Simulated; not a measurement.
# Rh: the cost of one run

Program: an electronic-structure code. Level of theory: DFT PBE, scalar-relativistic, plane waves, PAW. These are calculated values, not measurements.

1 further run of the same task is left out (it didn't finish). Runs told in other sessions of the task aren't counted.

## Step 1: The structure to begin with

It takes space group P-3m1 (No. 164, trigonal). The conventional cell has a = 4.290 Å, b = 4.290 Å, c = 16.000 Å, α = 90.00°, β = 90.00°, γ = 120.00°. Rh (site symmetry 3m) has 3 Rh at 2.94 Å in its first shell of neighbours.

Coordinates:

```
Rh
1.0
     4.28976    0.00000    0.00000
    -2.14488    3.71504    0.00000
     0.00000    0.00000   16.00000
Rh
2
Direct
  0.66667 0.33333 0.45073
  0.33333 0.66667 0.54927
```

Recipe of the guess: species swapped into a sheet modelled on a layer of Bi. Its size is a rough estimate.

It is a sheet, periodic along a and b, with vacuum along c; volumes and pressures of the box carry no meaning, and space groups named for it are those of the box.

## Step 2: Probe: one point on a coarse mesh

File input.yaml:

```yaml
crystal:
  lattice:
    - [4.28975764, 0.0, 0.0]
    - [-2.1448793, 3.7150395, 0.0]
    - [0.0, 0.0, 16.0]
  atoms:
    - { symbol: Rh, position: [0.66666667, 0.33333333, 0.45073397] }
    - { symbol: Rh, position: [0.33333333, 0.66666667, 0.54926603] }
  periodic: [true, true, false]
basis:
  ecutwfc: 420
kpoints:
  mp_grid: { grid: [6, 6, 1] }
hamiltonian:
  xc: pbe
scf:
  occupations: { method: gaussian, width: 0.1 }
  lower_state_search: "off"
output:
  forces: true
  stress: true
  eigenvalues: true
```

Run with:

```
$ dft run input.yaml --threads 1 --pin off --max-ram 2560MiB --backend cpu --events-out ev --progress --plain --runs-dir out
```

Q: Estimate wall time and peak memory on 1 thread of Arm Neoverse N1, shared host.

About 8.4 s, with a peak of 0.49 GiB.
